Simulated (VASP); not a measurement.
The system is NbAl2N3.

```
Al Nb N
1.0
     5.53982    0.00000    0.00000
    -2.76991    4.79762    0.00000
     0.00000    0.00000    2.91424
Al Nb N
2 1 3
Direct
  0.33333 0.66667 0.50000
  0.66667 0.33333 0.50000
  0.00000 0.00000 0.50000
  0.50000 0.50000 0.00000
  0.50000 0.00000 0.00000
  0.00000 0.50000 0.00000
```

The cell was built by a generator and needn't be a form met in nature.

```yaml
Program: VASP 6.6.1
Task: relaxation of cell and atoms
Functional: PBE
Potentials_or_basis: VASP PAW PBE potentials, release 64 (Al, Nb_sv, N)
Cutoff: 520 eV
k_mesh: 3 × 3 × 5
Occupations: gaussian, width 0.15 eV
Spin: no spin polarisation
```

At the start: pressure -27.8 GPa; volume 12.91 Å³/atom.

Task: How do energy, volume and symmetry change on relaxing?

Result: Over 9 steps the energy falls by 293.9 meV/atom and the volume is 10.38 Å³/atom (-19.6 %); space group P6/mmm (No. 191, to 0.05 Å).

The path:
```
step  energy change (eV)  largest force (eV/Å)  pressure (GPa)  volume (Å³)
   1              0.0000                0.0000          -27.82        77.45
   2             -0.5903                0.0000           39.35        54.75
   3             -1.7405                0.0000           -2.47        63.50
   4             -1.7425                0.0000           -1.39        63.16
   5             -1.7419                0.0000           -0.45        62.89
   6             -1.7601                0.0000            1.01        62.15
   7             -1.7610                0.0000            1.32        61.93
   8             -1.7612                0.0000           -1.07        62.63
   9             -1.7633                0.0000           -0.05        62.30
```

Final structure:
```cif
data_structure
_symmetry_space_group_name_H-M 'P 1'
_symmetry_Int_Tables_number 1
_cell_length_a 5.2154
_cell_length_b 5.2154
_cell_length_c 2.6446
_cell_angle_alpha 90.000
_cell_angle_beta 90.000
_cell_angle_gamma 120.000
_cell_volume 62.30
loop_
_atom_site_label
_atom_site_type_symbol
_atom_site_fract_x
_atom_site_fract_y
_atom_site_fract_z
_atom_site_occupancy
Al1 Al 0.33333 0.66667 0.50000 1
Al2 Al 0.66667 0.33333 0.50000 1
Nb1 Nb 0.00000 0.00000 0.50000 1
N1 N 0.50000 0.50000 0.00000 1
N2 N 0.50000 0.00000 0.00000 1
N3 N 0.00000 0.50000 0.00000 1
```

Caveat: the k mesh is coarse (spacing up to 0.44 Å⁻¹), so the values aren't converged; the volume moved by over 15 % at a fixed basis, so the end points are rough.

Cost: the PBE cell relaxation behind this (6 atoms in its input) took 52 s (wall time) on one MPI rank of Intel Xeon 6975P-C (Granite Rapids). The command was `mpirun -np 1 vasp_std > vasp.out`. The host was shared with other jobs, which can slow a run.
